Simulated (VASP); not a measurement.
The system is AlAs.

```
Al As
1.0
     4.01340    0.00000    0.00000
     0.00000    5.67580    0.00000
     0.00000    0.00000    4.15188
Al As
2 2
Direct
  0.00000 0.00000 0.00000
  0.50000 0.50000 0.50000
  0.00000 0.25000 0.50000
  0.50000 0.75000 0.00000
```

The cell was built by a generator and isn't the measured one.

Base run:

| Item | Value |
| --- | --- |
| Program | VASP 6.6.1 |
| Functional | PBE0 |
| Potentials or basis | VASP PAW PBE potentials, release 64 (Al, As) |
| Cutoff | 520 eV |
| k mesh | 5 × 3 × 5 |
| Occupations | gaussian, width 0.02 eV |
| Spin | no spin polarisation |

Its results: band gap on the k mesh 2.66 eV; pressure -2.5 GPa; largest force 0.224 eV/Å.

**Question.** The run is repeated on the same cell with these changes: functional from PBE0 to HSE06; k mesh from 5 × 3 × 5 to 5 × 4 × 5. What comes out?

**Answer.** Band gap on the k mesh 2.03 eV; pressure -2.3 GPa; largest force 0.223 eV/Å.

Several settings changed at once, so the effect can't be laid on one alone.

Caveats: the PAW data sets were made with another functional, which shifts forces and pressure a little.

Wall time of the runs with 4 atoms in the input: PBE0 band structure, 7.2 min; HSE06 band structure, 11 min. They ran on 4 MPI ranks of Intel Xeon 6975P-C (Granite Rapids). Launch command: `mpirun -np 4 vasp_std > vasp.out`. Each time covers all that its run computed. The hosts were shared with other jobs, which can slow a run.
